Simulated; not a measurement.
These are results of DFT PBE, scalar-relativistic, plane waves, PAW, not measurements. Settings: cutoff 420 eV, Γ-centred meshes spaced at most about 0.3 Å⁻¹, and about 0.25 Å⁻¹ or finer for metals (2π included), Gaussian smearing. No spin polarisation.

Temperature and zero-point effects are left out.

Question: Order these relaxed structures of Si₃C by energy, lowest first, with the energy over the lowest of them.
1.

```cif
data_structure
_symmetry_space_group_name_H-M 'Pmmn:1'
_symmetry_Int_Tables_number 59
_cell_length_a 3.4284
_cell_length_b 7.0399
_cell_length_c 4.9709
_cell_angle_alpha 90.000
_cell_angle_beta 90.000
_cell_angle_gamma 90.000
_cell_volume 119.98
loop_
_atom_site_label
_atom_site_type_symbol
_atom_site_symmetry_multiplicity
_atom_site_Wyckoff_symbol
_atom_site_fract_x
_atom_site_fract_y
_atom_site_fract_z
_atom_site_occupancy
Si1 Si 4 e 0.50000 0.73331 0.15224 1
Si2 Si 2 b 0.00000 0.50000 0.55837 1
C1 C 2 a 0.50000 0.50000 0.34937 1
```

2.

```cif
data_structure
_symmetry_space_group_name_H-M 'Pmmm'
_symmetry_Int_Tables_number 47
_cell_length_a 2.4962
_cell_length_b 2.8540
_cell_length_c 7.2275
_cell_angle_alpha 90.000
_cell_angle_beta 90.000
_cell_angle_gamma 90.000
_cell_volume 51.49
loop_
_atom_site_label
_atom_site_type_symbol
_atom_site_symmetry_multiplicity
_atom_site_Wyckoff_symbol
_atom_site_fract_x
_atom_site_fract_y
_atom_site_fract_z
_atom_site_occupancy
Si1 Si 2 r 0.00000 0.50000 0.18499 1
Si2 Si 1 c 0.00000 0.00000 0.50000 1
C1 C 1 a 0.00000 0.00000 0.00000 1
```

Answer: 1 (0 meV/atom), 2 (494 meV/atom). Forms: cell 1 Pmmn; cell 2 Pmmm. Counting Si atoms around C (those within 1.25 times the shortest such distance or 1.15 times the sum of covalent radii): cell 1 has C 4; cell 2 has C 4. Cell 1 holds Si–Si nets (shortest 2.30 Å); cell 2 holds Si–Si chains (shortest 2.50 Å). Both come from invented guesses. Shaken at random and relaxed again, cell 2 falls into a cell with space group Pmmm (No. 47), 170 meV/atom lower, so it is a saddle point or a shallow minimum. Even the lowest of the cells shown lies +0.18 eV/atom against the elements.

Cells without such a test can be saddle points. Some candidate types were left out of the draw beforehand, so a known form may be missing.
